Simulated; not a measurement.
Structures of HOs$_{3}$: which is lowest?

Plane-wave DFT with scalar-relativistic PAW potentials, cutoff 420 eV, Γ-centred meshes chosen by cell and gap, Gaussian smearing with energies taken to zero width. Every cell was relaxed (cell and atoms) in a run of its own, within the symmetry of its start. Functional: PBE.

Relaxed structures (starts from databases or built by putting these elements on another compound's sites):
A. Pm-3m, 4 atoms in the computed cell, a = 3.803 Å; sites (symmetry × multiplicity) H m-3m × 1, Os 4/mm.m × 3; start: built
B. Fm-3m, 4 atoms in the computed cell, a = 5.899 Å; sites (symmetry × multiplicity) H m-3m × 4, Os -43m × 8 + m-3m × 4; start: built

**Question.** Rank them by energy. Could pressure change the order?

**Answer.**
| structure | group | E − E(lowest) (meV/atom) | V (Å³/atom) | gap on mesh (eV) |
| --- | --- | --- | --- | --- |
| B | Fm-3m | 0.0 | 12.83 | 0.00 |
| A | Pm-3m | 276 | 13.75 | 0.00 |

B is lowest, 276 meV/atom under A. The lowest is also the densest of these, so pressure wouldn't bring one of the others in at first order. Other structures may lie lower than all of these, and vibrations aren't counted.

Spin-orbit coupling is left out, which matters for the bands of heavy elements.

Two timed runs behind this (PBE cell relaxation; inputs of 4 atoms) took 26 s of wall time each, on one thread of Intel Xeon at 2.7 GHz. Launch command: `dft run input.yaml --threads 1 --pin off --max-ram 2560MiB --backend cpu --events-out ev --progress --plain --runs-dir out`. The hosts were shared with other jobs. The program was a development build.
